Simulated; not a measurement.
# Polymorphs and borrowed structures of CsPSe3

CsPSe3 was placed in 5 structures, borrowed from other compounds or built from prototypes, and relaxed with PBEsol and then r2SCAN+rVV10, symmetry kept. Energies are static, from a final single point; gaps are the least over its mesh and special points. Simulated, non-magnetic, generated structures, which need not be known phases.

```csv
start,ends in,volume (Å³/atom),"energy, r2SCAN+rVV10 (meV/atom)","gap, r2SCAN+rVV10 (eV)",shaken (PBEsol)
BiSbTe3 type (No. 160),R3m,25.39,553,metal,not tested
NaNbO3 type (No. 161),R3m,34.02,0,1.08,not tested
NaNbO3 type (No. 148),R-3,28.90,285,0.36,not tested
SrTiO3 type (No. 140),Pm-3m,26.00,408,metal,not tested
KZnF3 type (No. 221),Pm-3m,25.96,412,metal,falls 319 meV
```
Energies count from the lowest cell; the last column tells what a randomly displaced small cell does when relaxed without symmetry, which tests only the distortions that fit it.

Of the symmetric cells the lowest is the one started from NaNbO3 type (No. 161), which ends in R3m (No. 160), 285 meV an atom below the next (NaNbO3 type (No. 148)). Other structures, not tried here, could lie lower.

The start from KZnF3 type (No. 221) relaxes into the same structure as SrTiO3 type (No. 140).

The cells in order of energy (the first three):
- NaNbO3 type (No. 161): R3m, 34.02 Å³ an atom. Around Cs lie 12 Se at 3.75–4.31 Å and 1 P at 3.85 Å; around P lie 3 Se at 2.10 Å and 1 Cs at 3.85 Å; around Se lie 1 P at 2.10 Å and 4 Cs at 3.75–4.31 Å.
- NaNbO3 type (No. 148): R-3, 28.90 Å³ an atom. Cs has 6 Se at 3.41–3.74 Å; P has 6 Se at 2.42 Å; Se has 2 P at 2.42 Å and 2 Cs at 3.41–3.74 Å.
- SrTiO3 type (No. 140): Pm-3m, 26.00 Å³ an atom. Cs is surrounded by 12 Se at 3.58 Å; P is surrounded by 6 Se at 2.53 Å; Se is surrounded by 2 P at 2.53 Å and 4 Cs at 3.58 Å.

The lowest symmetric cell:
```yaml
crystal:
  lattice:
    - [3.73723, 2.15769, 7.03185]
    - [-3.73723, 2.15769, 7.03185]
    - [0.00000, -4.31539, 7.03185]
  atoms:
    - { symbol: Cs, position: [0.75059, 0.75059, 0.75059] }
    - { symbol: Cs, position: [0.25059, 0.25059, 0.25059] }
    - { symbol: P, position: [0.93327, 0.93327, 0.93327] }
    - { symbol: P, position: [0.43327, 0.43327, 0.43327] }
    - { symbol: Se, position: [0.75359, 0.26704, 0.26701] }
    - { symbol: Se, position: [0.26701, 0.75359, 0.26704] }
    - { symbol: Se, position: [0.26704, 0.26701, 0.75359] }
    - { symbol: Se, position: [0.76704, 0.25359, 0.76701] }
    - { symbol: Se, position: [0.25359, 0.76701, 0.76704] }
    - { symbol: Se, position: [0.76701, 0.76704, 0.25359] }
```

The runs are scalar-relativistic, without spin-orbit coupling.

Wall time of the runs with 5 to 10 atoms in the input: r2SCAN+rVV10 single point (5 runs), 35 s to 2.5 min each; PBEsol relaxation (6 runs), 37 s to 15 min each; r2SCAN+rVV10 relaxation (5 runs), 77 s to 5.9 min each. They ran on 2 to 4 threads of various Arm Neoverse and Intel Xeon processors. Launch command of the longest: `dft run input.yaml --threads 2 --pin off --max-ram 2211MiB --backend cpu --events-out ev --progress --plain --runs-dir out`. This isn't a like-for-like benchmark. The hosts were shared with other jobs. The program was a development build.
